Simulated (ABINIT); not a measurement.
The system is TiS.

```
Ti S
1.0
     3.60866    0.00000    0.00000
    -1.80433    3.12519    0.00000
     0.00000    0.00000    3.52187
Ti S
1 1
Cartesian
  0.0000 0.0000 0.0000
  1.8043 1.0417 1.7609
```

The cell comes from a database or a generator and needn't be the stable form of this composition.

Base run:

```yaml
Program: ABINIT 10.8.3 (patched build)
Functional: PBEsol
Potentials_or_basis: JTH PAW PBE v2.0
Cutoff: 544 eV
k_mesh: 6 × 6 × 5
Occupations: gaussian, width 0.05 eV
Spin: collinear spin, ferromagnetic start
Starting_moments: "[2.0, 0.0] μB"
Hubbard_terms: Ti d U = 3 eV
```

Its results: pressure -23.5 GPa.

**Question.** The run is repeated on the same cell with these changes: functional from PBEsol to PBE; spin from collinear spin, ferromagnetic start to no spin polarisation. What comes out?

**Answer.** Pressure -20.1 GPa.

Several settings changed at once, so the effect can't be laid on one alone.

Caveats: the PAW data sets were made with another functional, which shifts forces and pressure a little (some runs); U without spin polarisation on a metal has little footing (some runs).

Wall time of the runs with 2 atoms in the input: PBE+U single point, 14 s; PBEsol+U single point, 54 s. They ran on one thread of Arm Neoverse V1. Launch command: `abinit run.abi > log 2>&1`. This isn't a like-for-like benchmark. The hosts were shared with other jobs, which can slow a run.
